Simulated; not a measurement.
The cell below belongs to a search over invented structures; it isn't taken from experiment.

Input and command of a plane-wave DFT calculation:

```yaml
crystal:
  lattice:
    - [3.1124151365, -4.438864207, 0.0]
    - [3.1124151365, 4.438864207, 0.0]
    - [0.0, 0.0, 3.1239473998]
  atoms:
    - { symbol: Sc, position: [0.0, 0.5, 0.5] }
    - { symbol: Sc, position: [0.5, 0.0, 0.5] }
    - { symbol: Sc, position: [0.5, 0.5, 0.0] }
    - { symbol: Al, position: [0.0, 0.0, 0.0] }
    - { symbol: "N", position: [0.752971357, 0.247028643, 0.0] }
    - { symbol: "N", position: [0.763398711, 0.763398711, 0.5] }
    - { symbol: "N", position: [0.236601289, 0.236601289, 0.5] }
    - { symbol: "N", position: [0.247028643, 0.752971357, 0.0] }
basis:
  ecutwfc: 420
kpoints:
  mp_grid: { grid: [8, 8, 12] }
hamiltonian:
  xc: pbe
scf:
  occupations: { method: gaussian, width: 0.02 }
output:
  forces: true
  stress: true
  eigenvalues: true
relax:
  adjacent_minimum: "off"
  f_tol: 0.01
  max_steps: 80
  cell: { stress_tol: 0.05 }
```

```bash
dft run input.yaml --threads 1 --pin off --max-ram 2560MiB --backend cpu --events-out ev --progress --plain --runs-dir out
```

Processor: Intel(R) Xeon(R) Processor @ 2.70GHz, 1 thread, on a host shared with other jobs.

Problem. How long does it run, and how much memory does it take?

Solution. About 110 s, peak memory 0.65 GiB. It solves 36 bands at 147 k points (after reduction by symmetry) with about 1687 plane waves (on the last cell), in 21 SCF iterations over 4 ionic steps.
